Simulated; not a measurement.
## zincblende-structured YP

Computed with an electronic-structure code (plane waves, PAW, 420 eV cutoff): PBEsol, scalar-relativistic, no spin polarisation, 8×8×8 k-mesh, Gaussian smearing of 0.05 eV. The datasets are the program's generated set soft_2.

```
Y P
1.0
     0.00000    3.11197    3.11197
     3.11197    0.00000    3.11197
     3.11197    3.11197    0.00000
Y P
1 1
Direct
  0.00000 0.00000 0.00000
  0.25000 0.25000 0.25000
```

This is a trial structure; measured cells of the compound in the Crystallography Open Database are in space group Fm-3m (rock salt).

The cell is relaxed to zero pressure at this level.

The cell has space group F-43m (read at 0.01 Å). In it the stress is 0.00, 0.00, 0.00, 0.00, 0.00, 0.00 GPa and the largest force component 0.000 eV/Å. Each change below starts from this cell, without further relaxation. Stress is in GPa, positive in compression, in the order xx, yy, zz, yz, xz, xy; energies are counted from the cell above.

**Question.** What happens when atom 2 (P) is moved by 0.08 Å along z?

**Answer.** The energy changes by 21.4 meV per cell, and the force on it along the shift is -0.534 eV/Å (−F/u = 6.68 eV/Å²). Stress: 0.21, 0.21, -0.02, 0.00, 0.00, -1.91. The gap on the mesh goes from 1.51 eV to 1.45 eV.
```
atom  Fx (eV/Å)     Fy      Fz
  Y1      0.000  0.000   0.534
  P2      0.000  0.000  -0.534
```
In a harmonic crystal the energy would rise by −½F·u = ½ × 6.68 × 0.08² eV = 21.4 meV, which matches.

**Question.** What stress follows from an engineering strain of 2 % in yz, atoms carried along?

**Answer.** 0.03, 0.02, 0.02, -0.86, 0.00, 0.00 GPa; the energy changes by 3.2 meV per cell. The gap on the mesh goes from 1.51 eV to 1.48 eV.
| atom | Fx (eV/Å) | Fy | Fz |
| --- | --- | --- | --- |
| Y1 | 0.179 | 0.000 | 0.000 |
| P2 | -0.179 | 0.000 | 0.000 |
The change of the stress over the strain gives a clamped-atom stiffness of about 43 GPa for this component.
In a harmonic crystal the energy would rise by V(½Cε² − σ₀ε), with σ₀ the stress of the unstrained cell, = 3.3 meV, which matches.

Kohn–Sham gaps of semilocal functionals lie under measured ones, often by a third or more.

Run times: 3 timed runs behind this (PBEsol single point; inputs of 2 atoms) took 3.5 to 6.8 s of wall time each, on 4 threads (processor not recorded). Launch command: `dft run input.yaml --threads 4 --pin off --max-ram 4096MiB --backend cpu --events-out ev --progress --plain --runs-dir out`. The program was a development build.
